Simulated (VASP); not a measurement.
Wanted: the native input for a VASP 6.6.1 run.

```yaml
Task: single point
Functional: LDA
Potentials_or_basis: VASP PAW LDA potentials, release 64 (Pd, Te)
Cutoff: 520 eV
k_mesh: 5 × 5 × 5
Occupations: gaussian, width 0.05 eV
Spin: collinear spin, ferromagnetic start
Starting_moments: "[0.5, 0.0] μB"
Hubbard_terms: Pd d U = 4 eV
Further_INCAR_settings: ALGO = Normal; EDIFF = 1e-06; NBANDS = 19
```

The structure of TePd lies in POSCAR:

```
TePd
1.0
    4.0347723400      0.0000000000      0.0000000000
   -2.0173861700      3.4942153400      0.0000000000
    0.0000000000      0.0000000000      3.9377379000
Pd Te
1 1
Direct
    0.0000000000      0.0000000000      0.0000000000
    0.6666666667      0.3333333333      0.5000000000
```

Measurements of this composition are mostly on another form, of space group No. 194.

The input as run:

INCAR

```
PREC     = Accurate       # precision mode
ENCUT    = 520            # plane-wave cutoff, eV
EDIFF    = 1E-6           # SCF threshold, eV
ISMEAR   = 0              # smearing method
SIGMA    = 0.05           # smearing width, eV
LREAL    = F              # projectors in reciprocal space
LASPH    = T              # aspherical terms in the spheres
NELM     = 80             # most SCF steps
ALGO     = Normal         # electronic algorithm
ISIF     = 2              # what is computed and relaxed
LWAVE    = F              # write WAVECAR
LCHARG   = F              # write CHGCAR
ISPIN    = 2              # spin polarisation
MAGMOM   = 0.5 0          # initial moments
LORBIT   = 11             # projections on sites
LMAXMIX  = 4              # l up to which the mixer works
LDAU     = T              # DFT+U
LDAUTYPE = 2            
LDAUL    = 2 -1           # shell
LDAUU    = 4 0            # U, eV
LDAUJ    = 0 0          
LDAUPRINT= 1            
GGA      = CA             # functional
NBANDS   = 19             # bands
```

KPOINTS

```
Automatic mesh
0
Gamma
  5 5 5
```

Potentials or basis: VASP PAW LDA potentials, release 64 (Pd, Te).

Command:

```console
$ cat potpaw_LDA.64/Pd/POTCAR potpaw_LDA.64/Te/POTCAR > POTCAR
$ mpirun -np 1 vasp_std > vasp.out
```

Results of the run:

```
Pressure                                              : -16.7 GPa
Band gap on the k mesh                                : none (metal or under the smearing width)
Net moment                                            : 0.00 μB per cell
Valence electrons inside the program's atomic spheres : Pd 9.42; Te 3.17
```

Caveat: the U is typed as a test and isn't derived for this compound.

It took 21 s on 1 thread of Intel(R) Xeon(R) Platinum 8488C (Sapphire Rapids), on a shared host, peak memory 0.17 GiB.
